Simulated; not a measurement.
# Core-electron binding energies in Sr₃ScB₃O₉

Cell: a structure deposited in the COD whose atoms were relaxed with PBE, the cell held; a hole's nearest image is 7.6 Å away.

Space group R-3:H (No. 148); a = 12.1350, c = 9.1840 Å, γ = 120.00°.

```
site  Wyckoff  site symmetry       x       y       z
 Sr1      18f              1  0.7070  0.8038  0.6419
 Sc7       3b            -3.  0.0000  0.0000  0.5000
 Sc8       3a            -3.  0.0000  0.0000  0.0000
  B9      18f              1  0.1936  0.1370  0.7667
 O15      18f              1  0.4889  0.7009  0.5277
 O21      18f              1  0.6718  0.5984  0.5189
 O27      18f              1  0.0528  0.1652  0.3807
```

One atom of each set is listed; the run and its k-mesh use a cell of 32 atoms with edges of 7.65, 7.65, 7.65 Å.

Computed with an electronic-structure code: DFT, PBE, plane waves and PAW, scalar-relativistic, 420 eV cutoff, Γ-centred 3×3×3 k-points, fixed occupations.

Each value is a total-energy difference between the cell with one core hole and the ground state (ΔSCF), the electron removed. The valence electrons get no spin in the cell with the hole, so they can't polarise against the unpaired core electron; that puts absolute values high, by some tenths of an eV and in some cases by about 1 eV. These are bare differences without image correction or alignment, so only shifts between sites of one element carry meaning.

Question: How far do the Sc 2p, O 1s lines of the distinct sites lie apart?

Answer: 

```json
{"line": "Sc 2p", "atom": "7", "first shell": "6 O at 2.08 Å", "shift from the lowest of its kind (eV)": "0.00"}
{"line": "Sc 2p", "atom": "8", "first shell": "6 O at 2.14 Å", "shift from the lowest of its kind (eV)": "0.40"}
{"line": "O 1s", "atom": "15", "first shell": "1 B at 1.39 Å, 1 Sc at 2.14 Å, angle 114°; also 2 Sr at 2.52–2.76 Å", "shift from the lowest of its kind (eV)": "0.19"}
{"line": "O 1s", "atom": "21", "first shell": "1 B at 1.37 Å; also 4 Sr at 2.50–2.85 Å", "shift from the lowest of its kind (eV)": "0.00"}
{"line": "O 1s", "atom": "27", "first shell": "1 B at 1.39 Å, 1 Sc at 2.08 Å, angle 135°; also 3 Sr at 2.71–2.76 Å", "shift from the lowest of its kind (eV)": "0.34"}
```

Shifts between sites are good to a few tenths of an eV; absolute PBE values can be off by an eV or more, and the 3d and 4f lines of heavy atoms by several eV. Multiplets, satellites and widths aren't calculated.

Cost: the run behind this (32 atoms in its input) needed 13 min of wall time on one thread of Arm Neoverse V1, with a peak memory of 1 GiB. The command was `dft run input.yaml --threads 1 --pin off --max-ram 3072MiB --backend cpu --events-out ev --progress --plain --runs-dir out`. The host was shared, and the program was a development build.
